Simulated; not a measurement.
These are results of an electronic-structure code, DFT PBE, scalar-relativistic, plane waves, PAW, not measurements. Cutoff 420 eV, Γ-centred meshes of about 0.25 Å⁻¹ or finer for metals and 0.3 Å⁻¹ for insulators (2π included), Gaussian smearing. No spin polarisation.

Temperature and zero-point effects are left out.

Two relaxed structures of SnBi₅O₂:

A.

```xyz
8
Lattice="3.4037 0.0000 0.0000 -1.7018 2.9477 0.0000 0.0000 0.0000 20.4342" Properties=species:S:1:pos:R:3 pbc="T T T"
Sn    0.0000    0.0000    0.0000
Bi    1.7018    0.9826    4.2509
Bi    0.0000    1.9651   16.1833
Bi    0.0000    1.9651    7.1210
Bi    0.0000    0.0000   10.2171
Bi    1.7018    0.9826   13.3132
O     0.0000    1.9651    0.9641
O     1.7018    0.9826   19.4701
```

B.

```xyz
8
Lattice="3.9224 0.0000 0.0000 0.0000 3.9224 0.0000 0.0000 0.0000 13.5825" Properties=species:S:1:pos:R:3 pbc="T T T"
Sn    0.0000    0.0000    1.1718
Bi    1.9612    1.9612   12.2993
Bi    0.0000    0.0000    9.9047
Bi    0.0000    0.0000    5.6168
Bi    1.9612    1.9612    8.1580
Bi    1.9612    1.9612    3.9257
O     0.0000    1.9612   13.5539
O     1.9612    0.0000   13.5539
```

Question: Which form is favoured at zero pressure, and by what margin per atom?

Answer: B is lower, by 60 meV/atom. A has space group P-3m1 (No. 164), 25.6 Å³/atom and no gap on its mesh; B has space group P4mm (No. 99), 26.1 Å³/atom and no gap. Counting Bi or Sn atoms around O (for each partner element, those within 1.25 times its shortest distance or 1.15 times the sum of covalent radii, where it is the nearest in units of that sum or under 1.3), A has O 3 and B has O 4. In A, around Sn lie 6 O at 2.19 Å and 6 Sn at 3.40 Å; Bi on a site of symmetry 3m has 9 Bi at 3.40–3.48 Å and 3 O at 3.83 Å; O has 3 Sn at 2.19 Å, 3 O at 2.75 Å, 6 O at 3.40 Å and 3 Bi at 3.83 Å; 2 more sites not described. In B, Sn has 4 O at 2.30 Å, 8 Bi at 3.70–3.91 Å and 4 Sn at 3.92 Å; Bi on its first site has 4 O at 2.33 Å, 4 Bi at 3.66 Å, 4 Sn at 3.70 Å and 5 Bi at 3.92–4.14 Å; around O lie 2 Sn at 2.30 Å, 2 Bi at 2.33 Å and 4 O at 2.77 Å; 4 more sites not described. Both come from trial cells of a structure search, whose lowest cell (C2/m, 26.6 Å³/atom) lies 34 meV/atom below the lower of the two.

These runs have no spin–orbit coupling, which can matter for Bi. In P-3m1, P4mm an odd number of electrons in the primitive cell allows no gap without spin; a larger cell or a magnetic state could open one. With atoms moved at random, A (by 94 meV/atom) fell into a lower structure. B had no clear such test and can be a saddle point. Some structure types and database cells were kept out of the candidates from the start, so a known form may be missing.

Timing: 3 of the runs behind this (PBE cell relaxation; inputs of 8 atoms) took 75 s to 3.5 min of wall time each, on one thread of AMD EPYC 9R45 (Zen 5). Launch command: `dft run input.yaml --threads 1 --pin off --max-ram 2560MiB --backend cpu --events-out ev --progress --plain --runs-dir out`. The hosts were shared, so the times are rough. The program was a development build.
